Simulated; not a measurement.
The elements of this relaxed trial crystal are hidden behind letters.

```
lattice vectors (Å)
  -4.7274    4.7274    2.4253
   4.7274   -4.7274    2.4253
   4.7274    4.7274   -2.4253
fractional positions
X 0.1682 0.6682 0.8364
X 0.3318 0.1682 0.5000
X 0.8318 0.3318 0.1636
X 0.6682 0.8318 0.5000
Z 0.7500 0.2500 0.5000
Z 0.2500 0.7500 0.5000
Z 0.2156 0.9264 0.1420
Z 0.4264 0.7156 0.1420
Z 0.0736 0.2156 0.2892
Z 0.2844 0.4264 0.7108
Z 0.5736 0.2844 0.8580
Z 0.7844 0.0736 0.8580
Z 0.9264 0.7844 0.7108
Z 0.7156 0.5736 0.2892
```

The calculation used an electronic-structure code, DFT PBE, scalar-relativistic, plane waves, PAW. Cutoff 420 eV, Γ-centred 8×8×8 mesh (14-atom cell), Gaussian smearing of 0.10 eV, no spin polarisation.

| Item | Value |
| --- | --- |
| Space group | I4/mcm (No. 140) |
| Conventional cell | a = 9.455 Å, c = 4.851 Å |
| Volume per atom | 15.49 Å³ |
| Density | 8.21 g/cm³ |
| Formation energy | −0.04 eV/atom |
| Gap on the 8×8×8 mesh of the 14-atom cell | 0 eV (a metal) |

Energies are uncorrected and count from the elements' standard states at the same level.

**Question.** X is a p-block element of period 3 and Z is a d-block element of period 5. Which elements are they?

**Answer.** X = Si, Z = Mo, so the formula is Si2Mo5. Density times volume gives a mean mass of 8.21 × 15.49/1.6605 = 76.6 u per atom, and this set has 76.6 u. Si is surrounded by 6 Mo at 2.48–2.56 Å, 4 Mo at 2.81 Å and 2 Si at 3.27 Å; Mo on a site of symmetry -42m is surrounded by 2 Mo at 2.43 Å, 4 Si at 2.56 Å and 8 Mo at 3.03 Å; Mo on a site of symmetry m is surrounded by 2 Si at 2.48–2.54 Å, 3 Mo at 2.80–2.82 Å, 2 Si at 2.81 Å and 6 Mo at 3.03–3.08 Å. Other sets within the hints have nearly the same mass, so mass alone doesn't settle it; this one was computed.

A structure relaxed within its symmetry needn't be a true minimum. Another cell of the same search, in Cmmm, lies 63 meV/atom lower, so this cell isn't the stable form at this level.

Wall-clock times, where recorded: PBE single point (14 atoms), 70 s; PBE cell relaxation (3 runs, 7 to 14 atoms), 1.7 to 9.1 min each. They ran on one thread of Arm Neoverse V2. Launch command: `dft run input.yaml --threads 1 --pin off --max-ram 2560MiB --backend cpu --events-out ev --progress --plain --runs-dir out`. Each time covers all that its run computed. The hosts were shared with other jobs. The program was a development build.
